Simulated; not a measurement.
**SrPd2As2 (I4/mmm): equation of state**

How stiff is SrPd2As2 (I4/mmm)? Energies and pressures are computed at volumes on both sides of the relaxed cell and fitted.

Program: an electronic-structure code. Level of theory: DFT PBE, scalar-relativistic, plane waves, PAW. These are calculated values, not measurements.

### Step 1. Starting point

It takes space group I4/mmm (No. 139, tetragonal). The conventional cell has a = 4.434 Å, b = 4.434 Å, c = 10.370 Å, α = 90.00°, β = 90.00°, γ = 90.00°. Sr (site symmetry 4/mmm) is surrounded by 10 As at 3.39 to 3.89 Å and 8 Pd at 3.41 Å. As (site symmetry 4mm) has 4 Pd at 2.57 Å and 1 As at 2.58 Å and 4 Sr at 3.39 Å as nearest neighbours. Around Pd (site symmetry -4m2) lie 4 As at 2.57 Å.

Coordinates:

```xyz
5
Lattice="-2.2169 2.2169 5.1851 2.2169 -2.2169 5.1851 2.2169 2.2169 -5.1851" Properties=species:S:1:pos:R:3 pbc="T T T"
Sr    0.0000    0.0000    0.0000
As    0.0000    0.0000    6.4776
As    0.0000    0.0000    3.8927
Pd    0.0000    2.2169    2.5926
Pd    2.2169    0.0000    2.5926
```

This cell comes from an earlier session at PBE: 20.387 Å³/atom at 0.00 GPa, on a 12×12×12 mesh.

Volume factors to run: 0.980, 1.020, 0.960, 1.040.

### Step 2. At 0.980 of the relaxed volume

input.yaml reads:

```yaml
crystal:
  lattice:
    - [-2.2020384586, 2.2020384586, 5.1503246288]
    - [2.2020384586, -2.2020384586, 5.1503246288]
    - [2.2020384586, 2.2020384586, -5.1503246288]
  atoms:
    - { symbol: Sr, position: [0.0, 0.0, 0.0] }
    - { symbol: As, position: [0.6246296267, 0.6246296267, 0.0] }
    - { symbol: As, position: [0.3753703733, 0.3753703733, 0.0] }
    - { symbol: Pd, position: [0.75, 0.25, 0.5] }
    - { symbol: Pd, position: [0.25, 0.75, 0.5] }
basis:
  ecutwfc: 420
  ecutrho_ratio: 4
kpoints:
  mp_grid: { grid: [12, 12, 12] }
hamiltonian:
  xc: pbe
scf:
  occupations: { method: gaussian, width: 0.05 }
output:
  forces: true
  stress: true
  eigenvalues: true
relax:
  f_tol: 0.01
  max_steps: 40
  cell: { stress_tol: 0.1, fix: [volume] }
```

Launch:

```
> dft run input.yaml --threads 2 --pin off --max-ram 5120MiB --backend cpu --events-out ev --progress --plain --runs-dir out
```

The runs that follow: At 1.020 of the relaxed volume; Scaling the volume by 0.960; Volume × 1.040.

Q: Predict the outcome of this session. Wanted: V0; B0; B0′; scatter of the fit.

**Answer**, as computed:

| quantity | value |
| --- | --- |
| V0 | 20.388 Å³/atom |
| B0 | 78 GPa |
| B0′ | 5.4 |
| scatter of the fit | 0.001 meV/atom |

In words: A third-order Birch–Murnaghan fit puts the minimum at 20.39 Å³/atom with a bulk modulus of 78 GPa. One per cent of compression takes about 0.78 GPa. These are values at 0 K without zero-point motion.

Wall times with 5 atoms in the input, where recorded: PBE fixed-volume relaxation (4 runs), 79 to 85 s each; PBE single point, 2.1 min. They ran on 2 threads of Arm Neoverse V2. Each time covers all that its run computed. The hosts were shared, and the program was a development build.
